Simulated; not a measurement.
Method: PBE, no spin polarisation; PAW, plane waves to 420 eV, 5×5×7 Γ-centred mesh, fermi-dirac occupations (width 0.1 eV), atoms fixed.

Computed maps in the lattice plane spanned by b (left to right, 5.83 Å, 18 points from zero) and c (bottom to top, 3.71 Å, 11 points from zero), 85° apart, at height 0.237 along a. The fields are smooth PAW ones with compensation charges, not the true ones near nuclei.

Valence density. Digits on a logarithmic scale: 0 up to 0.03 e/Å³, each further digit a factor of 1.6, 9 from 1.3 e/Å³ up:
```
333332100136999975
334444320014689754
345666542002455432
357888753100122212
468878875310000002
468836885321000002
468877886433332112
357888875456665432
345677654469998753
334455432358999974
333333211247999985
```

Task: The cell is CoH₄Br₂O₂. Which atoms lie within 0.2 Å of this plane, and where (fractions of b and c)?

Result: Br at (0.24, 0.44), O at (0.76, 0.00), H at (0.62, 0.18). The whole cell:
```
Co Br O H
1.0
     3.77985    4.44163    0.00000
     3.77985   -4.44163    0.00000
     0.48890    0.00000   -3.67388
Co Br O H
1 2 2 4
Direct
  0.00000 0.00000 0.00000
  0.23730 0.23730 0.44180
  0.76270 0.76270 0.55820
  0.23780 0.76220 0.00000
  0.76220 0.23780 0.00000
  0.37616 0.75971 0.81885
  0.24029 0.62384 0.18115
  0.62384 0.24029 0.18115
  0.75971 0.37616 0.81885
```

Origin: a known structure type with other elements, at an estimated volume, so it need not be a known compound. Caveats: no spin polarisation, so a magnetic state may lie lower.

The run behind this (9 atoms in its input) needed 1.8 min (wall time) on one thread (processor not recorded). The program was a development build.
